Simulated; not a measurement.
Computed with an electronic-structure code, DFT PBE, scalar-relativistic, plane waves, PAW. Settings: cutoff 420 eV, Γ-centred meshes spaced at most about 0.3 Å⁻¹ (2π included), Gaussian smearing. No spin polarisation in the final relaxations.

These are static total energies at zero pressure.

Compare these two cells of LiBH4, each relaxed at this level.

1. Space group P1 (No. 1), triclinic, a = 6.835 Å, b = 6.896 Å, c = 6.907 Å, α = 110.0°, β = 105.1°, γ = 110.7°. Li on its first site is surrounded by 3 H at 1.91–1.93 Å, 3 H at 2.05–2.09 Å, 1 H at 2.21 Å and 3 B at 2.42–2.46 Å; Li on its second site has 7 H at 1.90–2.21 Å and 2 B at 2.29–2.39 Å; Li on its third site has 6 H at 1.92–2.08 Å, 1 H at 2.28 Å, 1 B at 2.31 Å and 2 B at 2.45–2.47 Å; B on its first site is surrounded by 4 H at 1.22–1.23 Å, 1 Li at 2.31 Å and 2 Li at 2.46–2.48 Å; H on its first site has 1 B at 1.22 Å and 1 Li at 1.92 Å; 19 more sites not described.

2. Space group I-43m (No. 217), cubic, a = 9.006 Å. Li is surrounded by 4 H at 1.78–1.80 Å; B has 4 H at 1.22 Å; H on a site of symmetry m is surrounded by 1 B at 1.22 Å and 1 Li at 1.78 Å; H on a site of symmetry 3m has 1 B at 1.22 Å and 1 Li at 1.80 Å.

Question: Which form is favoured at zero pressure, and by what margin per atom?

Answer: Cell 1 is lower, by 59 meV/atom. Cell 1 has space group P1 (No. 1), 10.7 Å³/atom and a gap of 6.71 eV on its mesh; cell 2 has space group I-43m (No. 217), 15.2 Å³/atom and a gap of 6.32 eV. Counting H atoms around B and Li (those within 1.25 times the shortest such distance or 1.15 times the sum of covalent radii; a plus sign parts nearer from farther groups; a slash parts the counts of unlike sites), cell 1 has Li 6/6+1/7, B 4 and cell 2 has Li 4, B 4. The denser one is the lower, and pressure would at first widen the difference. Both come from invented guesses. The part of the Crystallography Open Database at hand lists LiBH4 in space groups No. 40, 62, 186; no cell shown has one of them.

Kohn–Sham gaps at this level usually fall short of measured ones. With hydrogen, zero-point motion can shift such differences by 10 meV/atom or more. Cells relaxed within their symmetry can be saddle points. The P1 cell of LiBH4 came from shaking the I-43m one.

Cost: of two of the runs behind this (PBE cell relaxation; inputs of 24 atoms), the shorter took 79 s of wall time and the longer 2.5 min, on one thread of Arm Neoverse V1. Launch command: `dft run input.yaml --threads 1 --pin off --max-ram 2560MiB --backend cpu --events-out ev --progress --plain --runs-dir out`. The hosts were shared, and the program was a development build.
